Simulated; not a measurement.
Recipe of this trial structure of MgSnO₂: random cell by space group and Wyckoff sites (P6/mmm, No. 191). Its size is a rough estimate.

```cif
data_structure
_symmetry_space_group_name_H-M 'P 1'
_symmetry_Int_Tables_number 1
_cell_length_a 3.3511
_cell_length_b 3.3511
_cell_length_c 7.0052
_cell_angle_alpha 90.000
_cell_angle_beta 90.000
_cell_angle_gamma 120.000
_cell_volume 68.13
loop_
_atom_site_label
_atom_site_type_symbol
_atom_site_fract_x
_atom_site_fract_y
_atom_site_fract_z
_atom_site_occupancy
Mg1 Mg 0.00000 0.00000 0.00000 1
Sn1 Sn 0.00000 0.00000 0.50000 1
O1 O 0.00000 0.00000 0.75503 1
O2 O 0.00000 0.00000 0.24497 1
```

Level of theory: DFT PBE, scalar-relativistic, plane waves, PAW. Cutoff 420 eV, Gaussian smearing, Γ-centred meshes. Cell and atoms relax first on a coarse mesh and then on a finer one. In between, the cell is made exact in the group found at 0.06 Å. In metals the finer mesh still leaves noise of several meV/atom or more. The steps can't lower the symmetry of their start. No spin polarisation.

A guess keeps its type if space group and coordination stay and the shape of the cell changes little (axis ratios within about 15 %, angles within 6°); the volume may change.

Task: Will the relaxed cell still be of the starting type?

Result: It keeps its type. The symmetry stays P6/mmm (No. 191). The volume per atom grows by 23.0 %, from 17.0 to 20.9 Å³. The shortest distance goes from 1.72 Å (Mg–O) to 1.79 Å (Mg–O). The ratio c/a of the conventional cell changes by a factor of 1.01. Counting neighbours within 15 % of an atom's shortest distance, the start has Mg 2, O 2, Sn 2 and the end Mg 2, O 2, Sn 2.

The last run used an 18×18×6 mesh (in the run's order of axes) for its 4-atom cell and Gaussian smearing of 0.10 eV. A structure relaxed within its symmetry needn't be a true minimum. Another cell of MgSnO2 relaxed alike, in Pm, lies 0.96 eV/atom lower, so this cell isn't the stable form at this level.

Wall time of the runs with 4 atoms in the input, where recorded: PBE single point, 1.1 s; PBE cell relaxation (3 runs), 12 to 34 s each. They ran on one thread of Intel Xeon 6975P-C (Granite Rapids). Launch command: `dft run input.yaml --threads 1 --pin off --max-ram 2560MiB --backend cpu --events-out ev --progress --plain --runs-dir out`. The times give a sense of scale, and aren't a controlled comparison. The hosts were shared, so the times are rough. The program was a development build.
